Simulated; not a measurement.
The calculation used an electronic-structure code, DFT PBE, scalar-relativistic, plane waves, PAW, and for the lanthanide a 4f-in-core norm-conserving potential. Settings: cutoff 660 eV, Γ-centred meshes spaced at most about 0.3 Å⁻¹, and about 0.25 Å⁻¹ or finer for metals (2π included), Gaussian smearing. No spin polarisation.

Each guess is relaxed in cell and atoms at zero pressure, on a coarse mesh first where it starts far from rest and then on a converged one. The steps can't lower the symmetry of the start, but it can rise. Energies are static (0 K, no zero-point motion).

Two unrelaxed guesses for NdC2:

Guess 1.

```cif
data_structure
_symmetry_space_group_name_H-M 'Fd-3m:1'
_symmetry_Int_Tables_number 227
_cell_length_a 7.5297
_cell_length_b 7.5297
_cell_length_c 7.5297
_cell_angle_alpha 90.000
_cell_angle_beta 90.000
_cell_angle_gamma 90.000
_cell_volume 426.91
loop_
_atom_site_label
_atom_site_type_symbol
_atom_site_symmetry_multiplicity
_atom_site_Wyckoff_symbol
_atom_site_fract_x
_atom_site_fract_y
_atom_site_fract_z
_atom_site_occupancy
Nd1 Nd 8 a 0.25000 0.25000 0.25000 1
C1 C 16 d 0.37500 0.62500 0.37500 1
```

Guess 2.

```cif
data_structure
_symmetry_space_group_name_H-M 'P6/mmm'
_symmetry_Int_Tables_number 191
_cell_length_a 4.4059
_cell_length_b 4.4059
_cell_length_c 3.6953
_cell_angle_alpha 90.000
_cell_angle_beta 90.000
_cell_angle_gamma 120.000
_cell_volume 62.12
loop_
_atom_site_label
_atom_site_type_symbol
_atom_site_symmetry_multiplicity
_atom_site_Wyckoff_symbol
_atom_site_fract_x
_atom_site_fract_y
_atom_site_fract_z
_atom_site_occupancy
Nd1 Nd 1 a 0.00000 0.00000 0.00000 1
C1 C 2 d 0.33333 0.66667 0.50000 1
```

Problem. Which guess leads to the lower structure, and by how much?

Solution. Guess 2 ends lower, by 0.97 eV/atom. Guess 1: Fd-3m at 17.8 Å³/atom → Fd-3m (cubic Laves (C15) type) at 12.9 Å³/atom; Guess 2: P6/mmm at 20.7 Å³/atom → P6/mmm (AlB2 type) at 12.1 Å³/atom. Counting C atoms around Nd (those within 1.25 times the shortest such distance or 1.15 times the sum of covalent radii, 1.27 where that leaves under three), the end of guess 1 and the end of guess 2 both have Nd 12. End of guess 1. Conventional cell: a = 6.764 Å. Nd has 12 C at 2.80 Å and 4 Nd at 2.93 Å; C has 6 C at 2.39 Å and 6 Nd at 2.80 Å. End of guess 2. Conventional cell: a = 3.271 Å, c = 3.908 Å. Nd is surrounded by 12 C at 2.72 Å; C has 3 C at 1.89 Å and 6 Nd at 2.72 Å.

Ends held by symmetry can be saddle points. Neither end is the lowest form computed: that has the CaC2 type, space group I4/mmm (No. 139) and lies 1.09 eV/atom below the better end. Even the lowest of the cells shown lies +0.97 eV/atom against the elements. In P6/mmm an odd number of valence electrons (the lanthanide is held trivalent, its 4f shell in the core) allows no gap without spin; another valence of the lanthanide, a larger cell or a magnetic state could open one. Some structure types and database cells were kept out of the candidates from the start, so a known form may be missing.

The lanthanide is trivalent by construction, without f bands, f moments or other valences. The reference runs of the other elements, and any phases without the lanthanide, used 420 eV, which shifts energies against them by under 10 meV/atom. The lanthanide's reference is the lowest of its hcp, dhcp and fcc cells.
